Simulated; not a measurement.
# PdS2 monolayer (2H): modes against uniaxial strain along a, the zigzag direction, with the width clamped

Wanted: the shifts of the zone-centre modes of PdS2 monolayer (2H) with strain.

Method: DFT PBE, scalar-relativistic, plane waves, PAW; PAW set soft_1.

### Step 1. Set-up

The cell holds 3 atoms: 1 Pd and 2 S. Its edges and angles: a = 3.520 Å, b = 3.520 Å, c = 30.000 Å, α = 90.0°, β = 90.0°, γ = 120.0°. Vacuum lies along c. The height across the vacuum is the one that the program set for its solve, not the one typed.

### Step 2. A rough relaxation first

The start is far from rest, so a relaxation with loose tolerances brings it close first. The program lengthens the typed cell of 20.0 Å along the normal to 30.0 Å, as its cut-off of the electrostatics needs, and moves no atom.

Input file input.yaml:

```yaml
crystal:
  lattice:
    - [3.52, 0.0, 0.0]
    - [-1.76, 3.04841, 0.0]
    - [0.0, 0.0, 20.0]
  atoms:
    - { symbol: Pd, position: [0.333333, 0.666667, 0.5] }
    - { symbol: S, position: [0.666667, 0.333333, 0.5775] }
    - { symbol: S, position: [0.666667, 0.333333, 0.4225] }
  periodic: [true, true, false]
kpoints:
  mp_grid: { grid: [6, 6, 1] }
hamiltonian:
  xc: pbe
  pseudopotentials: { kind: paw, paw: { folder: soft_1 } }
scf:
  occupations: { method: gaussian, width: 0.1 }
output:
  forces: true
  stress: true
  eigenvalues: true
relax:
  adjacent_minimum: "off"
  f_tol: 0.05
  max_steps: 80
  cell: { stress_2d_tol: 0.02 }
```

Started as:

```
> dft run input.yaml --threads 4 --pin off --max-ram 16384MiB --backend cpu --events-out ev --progress --plain --runs-dir out
```

Numbers of over 12 decimals in the logs are rounded to 6 here.

Log:

```text
[...]
F+E_penalty+E_count = -8776.82681674 eV   max|allowed force component| = 5.797e-3 eV/Å   (the final SCF, on the basis selected at the relaxed cell)
  cell:  # Å, volume = 396.4416 Å³
    - [3.906283, 0, 0.0]
    - [-1.953141, 3.382940, 0.0]
    - [0.0, 0.0, 30.0]
  atoms:
    - { symbol: Pd, position: [0.333333, 0.666667, 0.333333] }
    - { symbol: S, position: [0.666667, 0.333333, 0.368022] }
    - { symbol: S, position: [0.666667, 0.333333, 0.298645] }
[key lines of the parts left out:]
SCF converged after 6 iterations
Free energy (F): -8776.826817 eV
Fermi energy:    -4.112944 eV
P = ½ c Tr σ = 0.0145 N/m
```

Wall time 20 s (4 threads of Arm Neoverse V1, shared host); peak memory 0.61 GiB; 74 s of CPU time.

Relaxation path:

| step | energy less that of the first step (eV) | largest force component (eV/Å) | volume (Å³) |
| --- | --- | --- | --- |
| 1 | 0.0000 | 1.4778 | 321.91 |
| 2 | -0.3456 | 0.0349 | 315.16 |
| 3 | -0.3540 | 0.0691 | 320.44 |
| 4 | -0.4805 | 0.7015 | 352.57 |
| 5 | -0.7046 | 1.2261 | 383.31 |
| 6 | -0.7544 | 0.3173 | 386.29 |
| 7 | -0.7108 | 0.2664 | 417.64 |
| 8 | -0.7667 | 0.0099 | 394.01 |
| 9 | -0.7667 | 0.0061 | 394.88 |
| 10* | -0.7751 | 0.0086 | 394.88 |
| 11 | -0.7753 | 0.0058 | 396.44 |
| 12* | -0.7753 | 0.0058 | 396.44 |

Relaxation steps marked * repeat the geometry before them on a plane-wave basis chosen anew for their cell, so energy and pressure can jump there. Relaxation step 7 was tried and not accepted.

The run keeps the 12 symmetry operations that it works with, so distortions that break them were not tested.

| cell as run | before | after | change |
| --- | --- | --- | --- |
| a (Å) | 3.520 | 3.906 | +11.0 % |
| b (Å) | 3.520 | 3.906 | +11.0 % |

The atoms that moved most (Å, along periodic axes as changes of fractional coordinates times the final cell, across vacuum about the mean position):

| atom | dx | dy | dz | length |
| --- | --- | --- | --- | --- |
| S3 | 0.000 | 0.000 | 0.509 | 0.509 |
| S2 | 0.000 | 0.000 | -0.509 | 0.509 |

Final coordinates:

```xyz
3
Lattice="3.9063 0.0000 0.0000 -1.9531 3.3829 0.0000 0.0000 0.0000 30.0000" Properties=species:S:1:pos:R:3
Pd    0.0000    2.2553   10.0000
S     1.9531    1.1276   11.0406
S     1.9531    1.1276    8.9594
```

Numbers from this step:

```yaml
gap_on_the_k_mesh: 0 eV
area_per_atom: 4.405 Å²
```

The relaxation ends with a largest force component of 0.0058 eV/Å.

### Step 3. Relaxation

Harmonic phonons are second derivatives at a point where the forces vanish, and they are wanted at zero stress, so atoms and cell are relaxed first.

Input file input.yaml:

```yaml
crystal:
  lattice:
    - [3.9062826978, 0.0, 0.0]
    - [-1.9531413489, 3.3829400506, 0.0]
    - [0.0, 0.0, 30.0]
  atoms:
    - { symbol: Pd, position: [0.3333333333, 0.6666666667, 0.3333333333] }
    - { symbol: S, position: [0.6666666667, 0.3333333333, 0.3680215238] }
    - { symbol: S, position: [0.6666666667, 0.3333333333, 0.2986451429] }
  periodic: [true, true, false]
kpoints:
  mp_grid: { grid: [12, 12, 1] }
hamiltonian:
  xc: pbe
  pseudopotentials: { kind: paw, paw: { folder: soft_1 } }
scf:
  occupations: { method: gaussian, width: 0.1 }
output:
  forces: true
  stress: true
  eigenvalues: true
  write_density: true
  write_potential: true
  elf: true
  volumetric_format: npy
relax:
  adjacent_minimum: "off"
  f_tol: 0.005
  max_steps: 80
  cell: { stress_2d_tol: 0.02 }
```

Log:

```text
[...]
Crystal: 3 atoms, lattice volume = 396.442 Å³
Basis set: ecut = 420 eV, 7829 PW (Γ), exchange–correlation on 54×54×432 points (8 copies of the dense FFT grid, shifted against one another)
Bands: 19, of which v1, the nominal top of the filled ones, is band 15 counted from 1 (14 counted from 0)
Symmetry: 12 space group operations
[...]
k-points: 19 of 144 (time reversal used)
[...]
SCF iter   1: F=—  HF=-8779.576451 eV  |F-HF|=—  |Δ(HF+E_count)|=         —  Δρ=5.78e-2  dr2=2.10e1  ethr=3.10e-3  ⟨swp⟩=15.5  Hψ=3537  notcnv=0
[...]
SCF iter   9: F=-8776.826428 eV  HF=-8776.826428 eV  |F-HF|=1.66e-8  |Δ(HF+E_count)|=   2.24e-7  Δρ=7.47e-7  dr2=4.04e-9  ethr=3.33e-10  ⟨swp⟩=23.9  Hψ=4287  notcnv=0
SCF 1 converged in 9 iterations: F = -8776.826428 eV  dr2 = 4.04e-9
[...]
relax step   1: F+E_penalty+E_count = -8776.82642798 eV  Δ(F+E_penalty+E_count) = +0.000e0 eV  max|allowed force component| = 9.274e-3 eV/Å  Δτ_max = 0.0000 Å  P = +0.023 N/m  Ω = 396.442 Å³  fix = [c, alpha, beta]  reactions: c +0.000 N/m  (9 SCF iters, dr2 threshold 1.00e-7 eV, accepted)
Crystal: 3 atoms, lattice volume = 396.574 Å³
[...]
SCF iter   4: F=-8776.826433 eV  HF=-8776.826433 eV  |F-HF|=1.57e-8  |Δ(HF+E_count)|=   3.63e-8  Δρ=5.84e-7  dr2=2.81e-9  ethr=1.79e-11  ⟨swp⟩=13.8  Hψ=3891  notcnv=0
SCF 2 converged in 4 iterations: F = -8776.826433 eV  dr2 = 2.81e-9
relax step   2: F+E_penalty+E_count = -8776.82643285 eV  Δ(F+E_penalty+E_count) = -4.869e-6 eV  max|allowed force component| = 4.771e-3 eV/Å  Δτ_max = 0.0003 Å  P = +0.013 N/m  Ω = 396.574 Å³  energy of the carried Pulay correction = -3.808e-6 eV  fix = [c, alpha, beta]  reactions: c +0.000 N/m  (4 SCF iters, dr2 threshold 5.38e-9 eV, accepted)
[...]
SCF iter   7: F=-8776.826438 eV  HF=-8776.826438 eV  |F-HF|=4.37e-11  |Δ(HF+E_count)|=  3.46e-11  Δρ=4.48e-9  dr2=5.44e-14  ethr=1.00e-12  ⟨swp⟩=14.0  Hψ=2928  notcnv=0
SCF 3 converged in 7 iterations: F = -8776.826438 eV  dr2 = 5.44e-14
relax step   3: F+E_penalty+E_count = -8776.82643837 eV  Δ(F+E_penalty+E_count) = -5.524e-6 eV  max|allowed force component| = 4.798e-3 eV/Å  Δτ_max = 0.0000 Å  P = +0.013 N/m  Ω = 396.574 Å³  fix = [c, alpha, beta]  reactions: c +0.000 N/m  stress off target by 1.32e-2 N/m on what of the cell is left free  SCF on the basis re-selected at this cell (its energy is not comparable with the rows above)  (7 SCF iters)
[...]
SCF converged after 7 iterations
Free energy (F): -8776.826438 eV
[...]
Internal energy: -8776.822926 eV  (E = F + TS)
E sigma→0 (E₀):  -8776.824682 eV
Entropy (-TS):   -0.003512 eV (-1.171 meV/atom)
Fermi energy:    -4.152248 eV
[...]
--- Forces (eV/Å), atoms counted from 1 ---
  atom   1  Pd     0.00000000    -0.00000000     0.00000000
  atom   2  S      0.00000000     0.00000000    -0.00479797
  atom   3  S     -0.00000000     0.00000000     0.00479797
  max |Σ_I F_I| component: 5.67e-17 eV/Å
--- 2D stress c σ (N/m, compression-positive) ---
        0.013187       0.000000       0.000000
       -0.000000       0.013187      -0.000000
        0.000000      -0.000000       0.000000
  P = ½ c Tr σ = 0.0132 N/m
--- Band table (eV; the first three rows and the last of 19) ---
  k-point 0: bands = [... 11 lower, -6.1371, -4.1743, -4.1743, -4.1425, -4.1425, -3.0447, -2.6240, -0.3454]
  k-point 1: bands = [... 11 lower, -6.1749, -4.4975, -4.3183, -4.3015, -4.0827, -2.9812, -2.2560, -0.2671]
  k-point 2: bands = [... 11 lower, -6.3001, -5.0971, -4.6910, -4.6764, -3.9262, -2.8012, -1.5434, -0.0389]
  k-point 18: bands = [... 11 lower, -7.0435, -6.7962, -6.6906, -6.0930, -3.5067, -1.7963, 1.7301, 1.8906]
--- Relaxed structure (2 steps of the walk, 2 accepted, 1 SCFs on fresh bases) ---
[...]
cell:  # Å, volume = 396.5737 Å³
    - [3.906933, 0, 0]
    - [-1.953467, 3.383503, 0]
    - [0, 0, 30.0]
  atoms:
    - { symbol: Pd, position: [0.333333, 0.666667, 0.333333] }
    - { symbol: S, position: [0.666667, 0.333333, 0.368013] }
    - { symbol: S, position: [0.666667, 0.333333, 0.298654] }
```

Run time: 15 s. Hardware: 4 threads; peak memory 0.69 GiB.

Little changed from the start: no atom moved by 0.005 Å and no cell edge by 0.1 %.

This step gave:

```yaml
area_per_atom: 4.406 Å²
```

ELF in the ac plane at fractional y = 0.333, with atoms of S within 0.2 Å of it. It is the smooth field of the valence electrons, not physical close to the nuclei.

Ten even steps from '0' (0.00) to '9' (0.80), each cell a mean:
```
00000000000000
00000000000000
00000000000000
00000000000000
00000000000000
00000000000000
00000000000000
00000000000000
00000000000000
00000000000000
00000000000000
00000000000000
00000000000000
00000011222210
41013699978998
32222478655775
32223588534897
31002589988986
00000001111100
00000000000000
00000000000000
00000000000000
00000000000000
00000000000000
```
Columns run along a (3.9 Å), rows up along c (30.0 Å). Atoms in or near the plane, at fractional coordinates: S at (0.67, 0.37), S at (0.67, 0.30).

Valence density in the ac plane at fractional y = 0.333, with atoms of S within 0.2 Å of it. It is the smooth field of the valence electrons, not physical close to the nuclei.

Ten steps, logarithmic in the rise over the least value, from '_' (0.00 × 1e-1 e/Å³) to '@' (9.43 × 1e-1 e/Å³), each cell a mean:
```
____________________________
____________________________
____________________________
____________________________
____________________________
____________________________
____________________________
____________________________
____________________________
____________________________
____________________________
____________________________
____________________________
__________....::::::::::....
++------==**##%%@@@@@@@@%%**
##**########%%@@@@@@@@@@@@%%
**********##%%@@@@@@@@@@@@%%
==--::----++**%%%%%%%%%%##**
______________..........____
____________________________
____________________________
____________________________
____________________________
____________________________
```
Columns run along a (3.9 Å), rows up along c (30.0 Å). Atoms in or near the plane, at fractional coordinates: S at (0.67, 0.37), S at (0.67, 0.30).

Electrostatic potential energy in the ac plane at fractional y = 0.333, with atoms of S within 0.2 Å of it. With pseudopotentials it is smooth inside the atoms' cores, unlike the true potential.

Ten even steps from '_' (-28 eV) to '@' (0 eV), each cell a mean:
```
@@@@@@@@@@@@@@@@@@@@@@@@@@@@
@@@@@@@@@@@@@@@@@@@@@@@@@@@@
@@@@@@@@@@@@@@@@@@@@@@@@@@@@
@@@@@@@@@@@@@@@@@@@@@@@@@@@@
@@@@@@@@@@@@@@@@@@@@@@@@@@@@
@@@@@@@@@@@@@@@@@@@@@@@@@@@@
@@@@@@@@@@@@@@@@@@@@@@@@@@@@
@@@@@@@@@@@@@@@@@@@@@@@@@@@@
@@@@@@@@@@@@@@@@@@@@@@@@@@@@
@@@@@@@@@@@@@@@@@@@@@@@@@@@@
@@@@@@@@@@@@@@@@@@@@@@@@@@@@
@@@@@@@@@@@@@@@@@@@@@@@@@@@@
@@@@@@@@@@@@@@@@@@@@@@@@@@@@
@@@@@@@@@@@@@@@@@@@@@@@@@@@@
@@@@@@@@@@@@##==--::--==**%%
%%%%%%%%%%%%**::..__..::==##
%%%%%%%%%%%%++..________--##
@@@@@@@@@@@@%%**======++##@@
@@@@@@@@@@@@@@@@@@@@@@@@@@@@
@@@@@@@@@@@@@@@@@@@@@@@@@@@@
@@@@@@@@@@@@@@@@@@@@@@@@@@@@
@@@@@@@@@@@@@@@@@@@@@@@@@@@@
@@@@@@@@@@@@@@@@@@@@@@@@@@@@
@@@@@@@@@@@@@@@@@@@@@@@@@@@@
```
Columns run along a (3.9 Å; values clipped at the 3rd and 97th percentile), rows up along c (30.0 Å). Atoms in or near the plane, at fractional coordinates: S at (0.67, 0.37), S at (0.67, 0.30).

### Step 4. Tight relaxation

Phonons need small forces and stress, so the relaxation is finished with tight tolerances on 12×12×1 k points.

input.yaml, the sections that differ from step 3:

```yaml
crystal:
  lattice:
    - [3.9069332416, 0.0, 0.0]
    - [-1.9534666208, 3.3835034381, 0.0]
    - [0.0, 0.0, 30.0]
  atoms:
    - { symbol: Pd, position: [0.3333333333, 0.6666666667, 0.3333333333] }
    - { symbol: S, position: [0.6666666667, 0.3333333333, 0.3680125999] }
    - { symbol: S, position: [0.6666666667, 0.3333333333, 0.2986540668] }
  periodic: [true, true, false]
scf:
  occupations: { method: methfessel_paxton, width: 0.2 }
relax:
  adjacent_minimum: "off"
  f_tol: 0.001
  max_steps: 60
  cell: { stress_2d_tol: 0.002 }
# kpoints, hamiltonian, output: as in step 3
```

Log:

```text
[...]
Crystal: 3 atoms, lattice volume = 396.574 Å³
Basis set: ecut = 420 eV, 7829 PW (Γ), exchange–correlation on 54×54×432 points (8 copies of the dense FFT grid, shifted against one another)
Bands: 19, of which v1, the nominal top of the filled ones, is band 15 counted from 1 (14 counted from 0)
Symmetry: 12 space group operations
[...]
--- Relaxed structure (3 steps of the walk, 3 accepted, 1 SCFs on fresh bases) ---
[...]
cell:  # Å, volume = 396.7364 Å³
    - [3.907735, 0.0, 0.0]
    - [-1.953867, 3.384198, 0.0]
    - [0.0, 0.0, 30.0]
  atoms:
    - { symbol: Pd, position: [0.333333, 0.666667, 0.333333] }
    - { symbol: S, position: [0.666667, 0.333333, 0.367999] }
    - { symbol: S, position: [0.666667, 0.333333, 0.298668] }
[key lines of the parts left out:]
SCF converged after 8 iterations
Free energy (F): -8776.823940 eV
Fermi energy:    -4.150945 eV
P = ½ c Tr σ = -0.0009 N/m
```

Run time: 19 s. Hardware: 4 threads; peak memory 0.68 GiB.

Little changed from the start: no atom moved by 0.005 Å and no cell edge by 0.1 %.

Numbers from this step:

| Quantity | Value |
| --- | --- |
| area per atom | 4.408 Å² |

ELF in the ac plane at fractional y = 0.333, with atoms of S within 0.2 Å of it. It is the smooth field of the valence electrons, not physical close to the nuclei.

Ten even steps from '_' (0.00) to '@' (0.80), each cell a mean:
```
____________________________
____________________________
____________________________
____________________________
____________________________
____________________________
____________________________
____________________________
____________________________
____________________________
____________________________
____________________________
____________________________
____________....::::::::..__
==..__..--**@@@@@@##%%@@@@%%
--::::::::==##%%**++++####++
--::::::--++%%%%++--==%%@@##
--..____::++%%@@@@%%%%@@%%**
______________..........____
____________________________
____________________________
____________________________
____________________________
____________________________
```
Columns run along a (3.9 Å), rows up along c (30.0 Å). Atoms in or near the plane, at fractional coordinates: S at (0.67, 0.37), S at (0.67, 0.30).

Valence density in the ac plane at fractional y = 0.333, with atoms of S within 0.2 Å of it. It is the smooth field of the valence electrons, not physical close to the nuclei.

Ten steps, logarithmic in the rise over the least value, from '0' (0.00 × 1e-1 e/Å³) to '9' (9.43 × 1e-1 e/Å³), each cell a mean:
```
00000000000000
00000000000000
00000000000000
00000000000000
00000000000000
00000000000000
00000000000000
00000000000000
00000000000000
00000000000000
00000000000000
00000000000000
00000000000000
00000112222211
53334678999986
76777789999998
66666789999998
43233568888876
00000001111100
00000000000000
00000000000000
00000000000000
00000000000000
00000000000000
```
Columns run along a (3.9 Å), rows up along c (30.0 Å). Atoms in or near the plane, at fractional coordinates: S at (0.67, 0.37), S at (0.67, 0.30).

Electrostatic potential energy in the ac plane at fractional y = 0.333, with atoms of S within 0.2 Å of it. With pseudopotentials it is smooth inside the atoms' cores, unlike the true potential.

Values in eV, 24 rows by 14 columns, each cell a mean:
```
  0   0   0   0   0   0   0   0   0   0   0   0   0   0
  0   0   0   0   0   0   0   0   0   0   0   0   0   0
  0   0   0   0   0   0   0   0   0   0   0   0   0   0
  0   0   0   0   0   0   0   0   0   0   0   0   0   0
  0   0   0   0   0   0   0   0   0   0   0   0   0   0
  0   0   0   0   0   0   0   0   0   0   0   0   0   0
  0   0   0   0   0   0   0   0   0   0   0   0   0   0
  0   0   0   0   0   0   0   0   0   0   0   0   0   0
  0   0   0   0   0   0   0   0   0   0   0   0   0   0
  0   0   0   0   0   0   0   0   0   0   0   0   0   0
  0   0   0   0   0   0   0   0   0   0   0   0   0   0
  0   0   0   0   0   0   0   0   0   0   0   0   0   0
  0   0   0   0   0   0   0   0   0   0   0   0   0   0
  0   0   0   0   0   0   0   0  -1  -1  -1   0   0   0
 -1   0   0   0  -1  -2  -6 -15 -18 -20 -19 -16  -9  -4
 -4  -4  -5  -4  -4  -5 -10 -21 -24 -25 -25 -22 -15  -7
 -4  -3  -4  -4  -3  -5 -11 -24 -27 -28 -27 -25 -17  -7
 -1   0   0   0   0  -2  -4 -10 -14 -15 -15 -12  -6  -2
  0   0   0   0   0   0   0   0   0   0   0   0   0   0
  0   0   0   0   0   0   0   0   0   0   0   0   0   0
  0   0   0   0   0   0   0   0   0   0   0   0   0   0
  0   0   0   0   0   0   0   0   0   0   0   0   0   0
  0   0   0   0   0   0   0   0   0   0   0   0   0   0
  0   0   0   0   0   0   0   0   0   0   0   0   0   0
```
Columns run along a (3.9 Å; values clipped at the 3rd and 97th percentile), rows up along c (30.0 Å). Atoms in or near the plane, at fractional coordinates: S at (0.67, 0.37), S at (0.67, 0.30).

The largest force component left is 0.30 meV/Å, within the tolerances set.

(Continued in part 2 of 2.)

[Logs are printed without paths, hosts, clocks, repeated set-up lines and the standing remarks that a program may print on its own settings, such as how far it seeks lower states.]

[Hosts, paths, dates, database ids (printed as entryN), source tags and the programs' standing remarks are cut or masked in the printed files.]
